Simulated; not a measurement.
**Ga started on a Mg site next to Ga started on a Mg site in rocksalt MgO, 64 atoms, charge 0**

All numbers come from an electronic-structure code (PAW, plane waves, no spin–orbit coupling) at the single k point (¼, ¼, ¼) without its symmetry partners. The atoms were relaxed with PBEsol in a fixed cell; other functionals are single points on those atoms unless said otherwise. The valence top and gap of the host come from its small cell on a dense mesh, with the band extrema sought between the mesh points, lined up by the mean potential, PBEsol gap 4.62 eV, HSE06 gap 6.46 eV.

Cell: a = 8.429 Å, b = 8.429 Å, c = 8.429 Å, α = 90.00°, β = 90.00°, γ = 90.00°.

Nearest atoms after relaxation, from the placed atom (for vacancies from the middle of the vacant sites): O at 2.14 Å, O at 2.14 Å, O at 2.16 Å, O at 2.16 Å, O at 2.25 Å, O at 2.25 Å, Ga at 2.76 Å, Mg at 2.94 Å.

Chemical potentials μ are those of reference phases of the elements at zero temperature by the same functional (the usual solids, diamond for C, grey Sn, and the molecules H2, N2, O2, F2, Cl2, Br2 and S8).

| functional | E(defect) − E(host) − Σ nμ + q·E_VBM (eV) | monopole (eV) | alignment (eV) | formation energy at E_F = VBM (eV) | moment (μB) | wall time, shared host |
| --- | --- | --- | --- | --- | --- | --- |
| PBEsol | 8.78 | 0.00 | 0.00 | 8.78 | 0 (no spin) | 6.9 s on NVIDIA GB300 (relaxation) |

Q: Estimate the formation energy and moment that HSE06 gives on these atoms.

A: 9.66 eV at E_F = VBM, moment 0 (no spin).

HSE06 one-electron levels near the gap (the ten most localised at most), from the host's valence top:

```csv
level (eV),spin,filling,atoms sharing it,element of the atom with most weight
-0.11,both,2.00,33.4,spread
-0.07,both,2.00,23.1,spread
4.58,both,2.00,9.4,Ga
6.24,both,0.00,9.2,Ga
```

All elements are taken at their own reference at once; growth conditions shift these energies, within the limits that competing phases set.

One k point and a cell of this size can leave errors of several tenths of an eV in such numbers.
